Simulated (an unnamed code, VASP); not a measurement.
**SnS2 in VASP and in the unnamed code**

File INCAR:

```
  ALGO = Fast
  EDIFF = 1E-7
  ENCUT = 520
  GGA = PE
  ISIF = 2
  ISMEAR = 0
  LASPH = True
  LCHARG = False
  LREAL = False
  LWAVE = False
  NBANDS = 20
  NELM = 80
  PREC = Accurate
  SIGMA = 0.01
```

The input KPOINTS:

```
k-points
0
Gamma
  6 6 6
```

The input POSCAR:

```
SnS2
1.0
    1.7895413988      1.0331922083      6.0811431723
   -1.7895413988      1.0331922083      6.0811431723
    0.0000000000     -2.0663844167      6.0811431723
Sn S
1 2
Direct
    0.0000016245      0.0000016245      0.0000016245
    0.4211326501      0.4211326501      0.4211326501
    0.2455323921      0.2455323921      0.2455323921
```

Input for the unnamed code:

```yaml
crystal:
  lattice:
    - [1.7895413988, 1.0331922083, 6.0811431723]
    - [-1.7895413988, 1.0331922083, 6.0811431723]
    - [0.0, -2.0663844167, 6.0811431723]
  atoms:
    - { symbol: Sn, position: [1.6245e-06, 1.6245e-06, 1.6245e-06] }
    - { symbol: S, position: [0.4211326501, 0.4211326501, 0.4211326501] }
    - { symbol: S, position: [0.2455323921, 0.2455323921, 0.2455323921] }
kpoints:
  mp_grid: { grid: [6, 6, 6] }
hamiltonian:
  xc: pbe
scf:
  occupations: { method: fixed }
  n_extra_bands: 4
output:
  forces: true
  stress: true
  eigenvalues: true
  write_density: true
  write_potential: true
  elf: true
  volumetric_format: npy
```

The cell was built by a generator and needn't be a form met in nature.

Alike in both runs: task single point; functional PBE; k mesh 6 × 6 × 6; no spin polarisation.

```csv
,VASP,unnamed code
version,VASP 6.6.1,unnamed code
potentials or method,"VASP PAW PBE potentials, release 64 (Sn_d, S)","plane waves, PAW"
plane-wave cutoff (eV),520,420
occupations,"gaussian, width 0.01 eV",fixed
valence electrons in the cell,26,26
```

The unnamed code gave:

| Property | Result |
| --- | --- |
| gap on the k mesh at the Fermi level (eV) | 0.55 |
| pressure (GPa) | 3.0 |
| rms of the force components (eV/Å) | 0.103 |

**Question.** Estimate VASP's values.

**Answer.** gap on the k mesh at the Fermi level (eV): 0.57; pressure (GPa): 2.9; rms of the force components (eV/Å): 0.097.

Atom by atom the forces differ by 0.005 eV/Å (rms over components).

Caveats: spin-orbit coupling is left out, which moves the levels of the heavy elements. A k mesh can miss the band edges.

Run times:

- unnamed code: 2 s of wall time on 4 threads (processor not recorded), started by `dft run input.yaml --threads 4 --pin off --max-ram 3686MiB --backend cpu --events-out ev --progress --plain --runs-dir out`.

Each run was timed once on a shared host, so it is rough. A run may also have computed things that aren't shown. The unnamed code was a development build. These times show the scale of the cost.
